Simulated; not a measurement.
An input:

```yaml
crystal:
  lattice:
    - [2.5065785448, 0.0, 0.0]
    - [-1.2532892724, 2.1707606964, 0.0]
    - [0.0, 0.0, 4.1049979308]
  atoms:
    - { symbol: Ni, position: [0.3333333333, 0.6666666667, 0.25], spin: 0.731 }
    - { symbol: Ni, position: [0.6666666667, 0.3333333333, 0.75], spin: 0.731 }
hamiltonian:
  xc: revpbe
  pseudopotentials:
    kind: paw
    paw:
      Ni: "pseudopotentials/Ni.paw"
basis:
  ecutwfc: 420
  fft_grid_basis: typed
kpoints:
  mp_grid: { grid: [24, 24, 13], shift: [0, 0, 0] }
magnetization:
  spin_polarized: true
scf:
  occupations: { method: fermi_dirac, width: 0.05 }
```

Output

```
Engine: dft, aarch64-unknown-linux-gnu
Pseudopotentials: kind: paw
Pseudopotential: Ni, paw, valence charge 18, recommended cutoff 420 eV (normal) 
Functional definition: revPBE
  parameter kappa = 1.245
  parameter beta = 0.06672455060314922
  exchange = pbe_x(kappa = kappa, mu = beta*pi^2/3)
  correlation = pbe_c(beta = beta)
Crystal: 2 atoms, lattice volume = 22.336 Å³
Basis set: ecut = 420 eV, 427 PW (Γ)
Bands: 23, of which v1, the nominal top of the filled ones, is band 18 counted from 1 (17 counted from 0)
Symmetry: 24 space group operations
Space group: P63/mmc (ITA 194), of the structure as read, at distance tolerance 2.8e-5 Å
Magnetic group: BNS 194.263 (UNI 1493), of the structure as read, at distance tolerance 2.8e-5 Å
k-points: 427 of 7488
Non-local potential: Ni, projectors of the file, l = 0: 3, l = 1: 2, l = 2: 3, l = 3: 1
PAW form: soft (Blöchl's): semilocal exchange-correlation on the pseudo side does not see the compensation charge
PAW frozen core: Ni, regenerated for the run's functional, and the local potential with it (the file was generated under x = pbe(κ = 0.804, μ = 0.2195149727645171), c = pbe(β = 0.06672455060314922))
PAW one-centre angular grid: Ni, 590 points (default); XC on 64 Gauss nodes
Initial density: superposition of atomic densities (chi_scale 0.1, normalization cell)
Starting moments: Σ|m| = 1.462 μB on 2 of 2 sites
Initial wavefunctions: pseudopotential atomic-orbital guess
Functional: x = revpbe(κ = 1.245, μ = 0.2195149727645171), c = pbe(β = 0.06672455060314922)
iter 1 solved again at ethr=2.08e-3 eV; its pass at ethr=3.10e-3 eV (dr2=7.48e-1 eV) is discarded
SCF iter   1: F=—  HF=-11684.998797 eV  |F-HF|=—  |Δ(HF+E_count)|=         —  Δρ=7.92e-2 (↑1.42e-2 ↓7.92e-2)  dr2=7.47e-1  dr2_m=4.03e-1  M=1.765 μB ∫|m|=1.862 μB  β_m=0.30  ethr=2.08e-3  ⟨swp⟩=1.0  Hψ=99839  notcnv=0
Mixer restart at iter 1: flushing history
SCF iter   2: F=—  HF=-11684.985644 eV  |F-HF|=—  |Δ(HF+E_count)|=   1.32e-2  Δρ=3.20e-2 (↑3.20e-2 ↓1.75e-2)  dr2=2.98e-2  dr2_m=1.11e-1  M=1.634 μB ∫|m|=1.756 μB  β_m=0.34  ethr=2.08e-3  ⟨swp⟩=2.1  Hψ=30210  notcnv=0
SCF iter   3: F=—  HF=-11685.609365 eV  |F-HF|=—  |Δ(HF+E_count)|=   6.24e-1  Δρ=2.00e-2 (↑2.00e-2 ↓4.42e-3)  dr2=4.09e-2  dr2_m=1.86e-2  M=1.539 μB ∫|m|=1.683 μB  β_m=0.53  ethr=8.28e-5  ⟨swp⟩=2.4  Hψ=40180  notcnv=0  defer=13
SCF iter   4: F=—  HF=-11686.338266 eV  |F-HF|=—  |Δ(HF+E_count)|=   7.29e-1  Δρ=2.06e-2 (↑9.72e-3 ↓2.06e-2)  dr2=1.15e-1  dr2_m=8.78e-3  M=1.379 μB ∫|m|=1.559 μB  β_m=0.54  ethr=8.28e-5  ⟨swp⟩=2.4  Hψ=36951  notcnv=0  defer=20
SCF iter   5: F=—  HF=-11686.499307 eV  |F-HF|=—  |Δ(HF+E_count)|=   1.61e-1  Δρ=2.22e-3 (↑2.22e-3 ↓1.41e-3)  dr2=2.85e-4  dr2_m=6.12e-4  M=1.354 μB ∫|m|=1.538 μB  β_m=0.84  ethr=8.28e-5  ⟨swp⟩=2.3  Hψ=37487  notcnv=0  defer=106
SCF iter   6: F=—  HF=-11686.553928 eV  |F-HF|=—  |Δ(HF+E_count)|=   5.46e-2  Δρ=1.18e-3 (↑6.18e-4 ↓1.18e-3)  dr2=3.27e-5  dr2_m=1.60e-4  M=1.317 μB ∫|m|=1.512 μB  β_m=0.92  ethr=7.93e-7  ⟨swp⟩=2.5  Hψ=45163  notcnv=0  defer=166
SCF iter   7: F=—  HF=-11686.553812 eV  |F-HF|=—  |Δ(HF+E_count)|=   1.16e-4  Δρ=8.62e-4 (↑8.62e-4 ↓8.51e-4)  dr2=3.99e-4  dr2_m=3.52e-7  M=1.315 μB ∫|m|=1.512 μB  β_m=0.82  ethr=9.08e-8  ⟨swp⟩=2.0  Hψ=35822  notcnv=0  defer=166
SCF iter   8: F=—  HF=-11686.553960 eV  |F-HF|=—  |Δ(HF+E_count)|=   1.48e-4  Δρ=1.04e-4 (↑9.18e-5 ↓1.04e-4)  dr2=4.39e-6  dr2_m=2.39e-7  M=1.316 μB ∫|m|=1.512 μB  β_m=0.91  ethr=9.08e-8  ⟨swp⟩=2.0  Hψ=35654  notcnv=0  defer=166
SCF iter   9: F=—  HF=-11686.553962 eV  |F-HF|=—  |Δ(HF+E_count)|=   2.23e-6  Δρ=4.60e-5 (↑2.63e-5 ↓4.60e-5)  dr2=6.80e-7  dr2_m=2.42e-8  M=1.316 μB ∫|m|=1.512 μB  β_m=0.83  ethr=1.22e-8  ⟨swp⟩=2.1  Hψ=28892  notcnv=0  defer=166
SCF iter  10: F=—  HF=-11686.553962 eV  |F-HF|=—  |Δ(HF+E_count)|=   9.62e-9  Δρ=4.75e-6 (↑2.84e-6 ↓4.75e-6)  dr2=6.47e-9  dr2_m=3.83e-10  M=1.316 μB ∫|m|=1.512 μB  β_m=0.90  ethr=1.89e-9  ⟨swp⟩=2.0  Hψ=25791  notcnv=0  defer=166
SCF iter  11: F=-11686.553962 eV  HF=-11686.553962 eV  |F-HF|=4.73e-10  |Δ(HF+E_count)|=  3.22e-10  Δρ=1.71e-6 (↑6.47e-7 ↓1.71e-6)  dr2=5.66e-10  dr2_m=7.47e-11  M=1.316 μB ∫|m|=1.512 μB  ethr=1.80e-11  ⟨swp⟩=1.8  Hψ=53930  notcnv=0
SCF 1 converged in 11 iterations: F = -11686.553962 eV  dr2 = 5.66e-10
SCF converged after 11 iterations
Magnetization: 1.3161 μB (18.6580 up, 17.3420 down)
Absolute magnetization: 1.5136 μB (∫|ρ↑−ρ↓|, with the PAW one-centre terms)
Spin contamination: 0.0160 ħ² per cell (⟨S²⟩ above its minimum at these occupations)
Per-site moments (μB) at R_I (Å): [(0.6997722377991896, 1.0339636497352798), (0.6997722377991892, 1.0339636497352798)]
Free energy (F): -11686.553962 eV
Harris-Foulkes:  -11686.553962 eV  (|F-HF|=4.73e-10)
Internal energy: -11686.517951 eV  (E = F + TS)
E sigma→0 (E₀):  -11686.535956 eV
Entropy (-TS):   -0.036011 eV (-18.006 meV/atom)
Fermi energy:    17.733138 eV
--- Per-component energies (eV) ---
  E_band       = -584.654224
  E_kinetic    = 562.872854
  E_local      = -6962.041962  (includes V_loc(G=0)·N_el)
  E_nonlocal   = 1271.825108
  E_hartree    = 2905.771954
  E_xc         = -169.048706
  E_vxc        = -217.767061  (∫ρ·V_xc dr)
  E_paw        = -3267.548925  (= ΣΔE_a)
  E_vpaw       = -1051.085652  (= ΣTr[D̂ρ^β])
  E_aug_tail   = 0.001041  (compensation charges beyond the density's cutoff)
  E_ewald      = -6028.286351
  E_core_change = -0.062964  (= ΣΔE_core)
  E_smearing   = -0.036011  (= −TS)
  E_closure    = 0.000000  (closes the sum)
  Σ components = -11686.553962   (vs F -11686.553962, Δ=0.00e0)
```

Time and hardware: the run behind this (2 atoms in its input) took 18 s of wall time on 2 threads of Arm Neoverse V1. The host was shared, and the program was a development build.
